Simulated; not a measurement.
input.yaml

```yaml
crystal:
  lattice:
    - [3.2215841222, 0.0, 0.0]
    - [-1.6107920611, 2.7899736902, 0.0]
    - [0.0, 0.0, 10.5750151893]
  atoms:
    - { symbol: Pr, position: [0.0, 1.0, 0.0], spin: 1.933, spin_axis: [0, 0, 1] }
    - { symbol: Pr, position: [0.0, 1.0, 0.5], spin: 1.933, spin_axis: [0, 0, 1] }
    - { symbol: Pr, position: [0.3333333333, 0.6666666667, 0.75], spin: 1.947, spin_axis: [0, 0, 1] }
    - { symbol: Pr, position: [0.6666666667, 0.3333333333, 0.25], spin: 1.947, spin_axis: [0, 0, 1] }
hamiltonian:
  xc: pbesol
  pseudopotentials:
    kind: paw_fr
    paw:
      Pr: "pseudopotentials/Pr.paw"
basis:
  ecutwfc: 420
  fft_grid_basis: typed
kpoints:
  mp_grid: { grid: [11, 11, 3], shift: [0, 0, 0] }
magnetization:
  noncollinear: true
  spin_orbit: true
scf:
  occupations: { method: fermi_dirac, width: 0.05 }
```

Terminal output

```
Warning: the record states the generating functional pbe (its physics header spells it `PBE`), which answers neither for hamiltonian.xc's functional nor for the pbesol family's — results may be inconsistent (PPs are generated against a specific XC)
band count auto-derived: 118, from the close of a first SCF at 64 (N_el = 52.0; filled up to band 52; 64 by the electrons, moments and atoms)
Engine: dft, x86_64-unknown-linux-gnu
Pseudopotentials: kind: paw_fr
Pseudopotential: Pr, paw_fr, valence charge 13, recommended cutoff 420 eV (normal) 
Functional definition: PBEsol
  exchange = pbesol_x
  correlation = pbesol_c
Crystal: 4 atoms, lattice volume = 95.050 Å³
Basis set: ecut = 420 eV, 1907 PW (Γ)
Bands: 64, of which v1, the nominal top of the filled ones, is band 52 counted from 1 (51 counted from 0)
Symmetry: 12 space group operations + 12 with time reversal
Magnetic group: BNS 194.270 (UNI 1500), of the structure as read, at distance tolerance 4.6e-5 Å
k-points: 32 of 363 (time reversal used)
Projection manifold: j_resolved (fully-relativistic pseudo-atomic orbitals)
Non-local potential: Pr, projectors of the file, l = 0: 3, l = 1: 4, l = 2: 4, l = 3: 6
PAW form: soft (Blöchl's): semilocal exchange-correlation on the pseudo side does not see the compensation charge
PAW frozen core: Pr, regenerated for the run's functional, and the local potential with it (the file was generated under x = pbe(κ = 0.804, μ = 0.2195149727645171), c = pbe(β = 0.06672455060314922))
PAW one-centre angular grid: Pr, 590 points (default); XC on 64 Gauss nodes
Initial density: superposition of atomic densities (chi_scale 0.1, normalization cell)
Starting moments: Σ|m| = 7.76 μB on 4 of 4 sites
Initial wavefunctions: pseudopotential atomic-orbital guess
Functional: x = pbesol(κ = 0.804, μ = 0.12345679012345678), c = pbesol(β = 0.046)
SCF iter   1: F=—  HF=-27392.840016 eV  |F-HF|=—  |Δ(HF+E_count)|=         —  Δρ=1.52e-1  dr2=2.06e1  dr2_m=1.60e0  ethr=3.10e-3  |M|=4.21e0 ∫|m|=4.21e0 μB  |m|>n=0.0e0 m-floor=0.0e0 τ_xc=6.1e-15 mc-row=0.0e0  β_m=0.30  ⟨swp⟩=4.9  Hψ=12840  notcnv=0
spin=Noncollinear: Kerker preconditioning applied to the charge; magnetization (m_x, m_y, m_z) channels mix plain (no charge-response kernel on spin).
SCF iter   2: F=—  HF=-27391.553092 eV  |F-HF|=—  |Δ(HF+E_count)|=    1.29e0  Δρ=1.96e-1  dr2=1.55e1  dr2_m=8.40e0  ethr=3.10e-3  |M|=8.14e0 ∫|m|=8.15e0 μB  |m|>n=0.0e0 m-floor=0.0e0 τ_xc=2.1e-3 mc-row=0.0e0  β_m=1.00  ⟨swp⟩=4.0  Hψ=6050  notcnv=0  defer=1
SCF iter   3: F=—  HF=-27393.357281 eV  |F-HF|=—  |Δ(HF+E_count)|=    1.80e0  Δρ=3.25e-1  dr2=1.54e2  dr2_m=1.26e1  ethr=3.10e-3  |M|=7.30e0 ∫|m|=7.30e0 μB  |m|>n=0.0e0 m-floor=0.0e0 τ_xc=7.0e-3 mc-row=0.0e0  β_m=0.30  ⟨swp⟩=4.4  Hψ=8793  notcnv=0
SCF iter   4: F=—  HF=-27391.187728 eV  |F-HF|=—  |Δ(HF+E_count)|=    2.17e0  Δρ=1.21e-1  dr2=2.09e1  dr2_m=2.73e0  ethr=3.10e-3  |M|=6.72e0 ∫|m|=6.72e0 μB  |m|>n=0.0e0 m-floor=0.0e0 τ_xc=7.5e-3 mc-row=0.0e0  β_m=0.30  ⟨swp⟩=9.9  Hψ=8195  notcnv=0  defer=13
SCF iter   5: F=—  HF=-27413.057635 eV  |F-HF|=—  |Δ(HF+E_count)|=    2.19e1  Δρ=7.96e-1  dr2=8.15e2  dr2_m=3.44e1  ethr=3.10e-3  |M|=8.42e0 ∫|m|=8.42e0 μB  |m|>n=0.0e0 m-floor=0.0e0 τ_xc=8.3e-3 mc-row=0.0e0  β_m=0.30  ⟨swp⟩=10.5  Hψ=20302  notcnv=0  defer=1
...
  k-point 1: bands = ["-18.2983", "-18.1883", "-17.8697", "-17.7458", "-17.4618", "-17.3479", "-17.0173", "-16.8884", "-2.2264", "-1.8951", "-1.7967", "-1.5480", "-0.7695", "-0.6879", "-0.5503", "-0.3346", "0.8853", "1.1576", "1.3045", "1.4842", "2.1682", "2.2288", "2.2489", "2.2644", "2.4779", "2.5647", "2.6601", "2.8455", "2.8771", "2.9588", "3.1905", "3.2786", "15.1561", "15.5837", "15.6307", "15.8172", "15.8735", "16.0759", "16.3169", "16.3581", "17.3617", "17.3728", "17.4506", "17.5623", "17.7877", "17.8445", "17.8581", "17.8800", "17.8807", "17.8880", "17.9067", "17.9104", "17.9792", "18.0208", "18.0813", "18.1383", "18.2045", "18.2383", "18.2556", "18.2571", "18.3012", "18.3289", "18.3568", "18.3729", "18.3954", "18.4560", "18.5434", "18.5755", "18.5894", "18.5894", "18.6056", "18.6056", "18.8019", "18.8475", "18.9589", "18.9675", "19.0604", "19.0905", "19.1088", "19.1125", "19.1897", "19.2000", "19.2250", "19.3252", "19.3681", "19.3958", "19.4082", "19.4373", "19.4782", "19.5400", "19.5402", "19.5488", "19.6186", "19.6198", "19.6207", "19.6611", "19.6775", "19.7578", "20.0203", "20.0251", "20.0280", "20.0309", "20.0410", "20.1360", "20.1526", "20.2158", "20.2288", "20.2432", "20.2886", "20.3253", "20.3770", "20.4041", "20.6400", "20.7742", "20.8438", "20.9755", "21.3823", "21.9181"]
  k-point 2: bands = ["-18.2950", "-18.0030", "-17.9942", "-17.6764", "-17.4584", "-17.1533", "-17.1492", "-16.8161", "-2.3360", "-2.0087", "-1.2762", "-1.2738", "-1.1686", "-1.1607", "-0.5865", "-0.3015", "0.7244", "1.1386", "1.5503", "1.5602", "1.6939", "1.6968", "1.9914", "2.2425", "2.2472", "2.4112", "2.6935", "2.7218", "2.9279", "2.9507", "3.0254", "3.1452", "15.1804", "15.6561", "15.8234", "16.3232", "16.3385", "16.4555", "16.8575", "16.9754", "17.2102", "17.3053", "17.4947", "17.5636", "17.6270", "17.7095", "17.8359", "17.8601", "17.8685", "17.9065", "17.9510", "17.9649", "18.0008", "18.0139", "18.0322", "18.0407", "18.1350", "18.1387", "18.1440", "18.1719", "18.1750", "18.3623", "18.3935", "18.4169", "18.4187", "18.4258", "18.4613", "18.4810", "18.4926", "18.5060", "18.5278", "18.5371", "18.5893", "18.7459", "18.9701", "19.0037", "19.0328", "19.0330", "19.0752", "19.1225", "19.1625", "19.2170", "19.2500", "19.2679", "19.3044", "19.3137", "19.3794", "19.3881", "19.3947", "19.4131", "19.6087", "19.6311", "19.7031", "19.7153", "19.7187", "19.7948", "19.8179", "19.8225", "19.8473", "19.8580", "19.8994", "19.9085", "19.9433", "19.9834", "20.0319", "20.3573", "20.3642", "20.4598", "20.5149", "20.5540", "20.5789", "20.7342", "20.7616", "20.9575", "21.0155", "21.3549", "21.3853", "21.5822"]
  k-point 31: bands = ["-17.5576", "-17.5453", "-17.5100", "-17.4983", "-16.6925", "-16.6793", "-16.6439", "-16.6313", "-2.2733", "-2.2671", "-2.1772", "-2.1442", "-1.8471", "-1.8312", "-1.8015", "-1.7783", "-0.0005", "0.0620", "0.2517", "0.3178", "0.4749", "0.5290", "0.8003", "0.8922", "1.0921", "1.3371", "1.4320", "1.5045", "1.5784", "1.7243", "1.9187", "2.0683", "15.7056", "15.7682", "16.1155", "16.1890", "16.7182", "17.0199", "17.2376", "17.3227", "17.3241", "17.4745", "17.5912", "17.6036", "17.6425", "17.7028", "17.7530", "17.7851", "17.8285", "17.8526", "17.8764", "17.9098", "17.9717", "18.0205", "18.0331", "18.0695", "18.1348", "18.1694", "18.2579", "18.2820", "18.3168", "18.4134", "18.4415", "18.5447", "18.5512", "18.5657", "18.6023", "18.6191", "18.6202", "18.6346", "18.6746", "18.7500", "18.7547", "18.8059", "18.9436", "18.9724", "18.9991", "19.0446", "19.0566", "19.0890", "19.1174", "19.1329", "19.1972", "19.2431", "19.2605", "19.2797", "19.3017", "19.3735", "19.3947", "19.4567", "19.4911", "19.5007", "19.5958", "19.6148", "19.6487", "19.6639", "19.6897", "19.7143", "19.7418", "19.7750", "19.8141", "19.9528", "20.0200", "20.0994", "20.2094", "20.2561", "20.5226", "20.8253", "20.8884", "20.9162", "21.1623", "21.4920", "21.7639", "22.0077", "22.3536", "22.5988", "22.9483", "23.2883"]
```

Open f shells have many self-consistent states, so the state found may not be the lowest.

Run time: the run behind this (4 atoms in its input) took 2.2 min of wall time on 4 threads (processor not recorded). The program was a development build.
